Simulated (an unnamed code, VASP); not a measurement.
## CsBr: VASP beside the unnamed code

```
Cs Br
1.0
     0.00000    3.69305    3.69305
     3.69305    0.00000    3.69305
     3.69305    3.69305    0.00000
Cs Br
1 1
Direct
  0.00000 0.00000 0.00000
  0.50000 0.50000 0.50000
```

The cell was built by a generator and needn't be a form met in nature.

Alike in both runs: functional PBE; k mesh 5 × 5 × 5; no spin polarisation.

The unnamed code relaxed the structure, and its values are those at the end. VASP's run is a single point on that final structure, the one shown.

```csv
,VASP,unnamed code
version,VASP 6.6.1,unnamed code
potentials or method,"VASP PAW PBE potentials, release 64 (Cs_sv, Br)",PAW plane waves
plane-wave cutoff (eV),520,420
occupations,"fermi-dirac, width 0.1 eV",fermi-dirac
valence electrons in the cell,16,16
```

|  | VASP | unnamed code | unnamed code less VASP |
| --- | --- | --- | --- |
| gap on the k mesh at the Fermi level (eV) | 4.27 | 4.28 | +0.009 |
| pressure (GPa) | 0.0 | 0.0 | -0.02 |

Caveats: spin-orbit coupling is left out, which moves the levels of the heavy elements.

How long it took:

|  | VASP | unnamed code |
| --- | --- | --- |
| wall time | not given | 3.4 s |
| run on | 1 core | 1 thread |
| processor | AMD EPYC 9R45 (Zen 5) | Intel Xeon Platinum 8559C (Emerald Rapids) |
| launch command | `mpirun -np 1 vasp_std > vasp.out` | `dft run input.yaml --threads 1 --pin off --max-ram 2560MiB --backend cpu --events-out ev --progress --plain --runs-dir out` |

Each run was timed once on a host shared with other jobs, which can slow it. The unnamed code's time covers its whole relaxation, of 5 steps. The unnamed code was a development build.
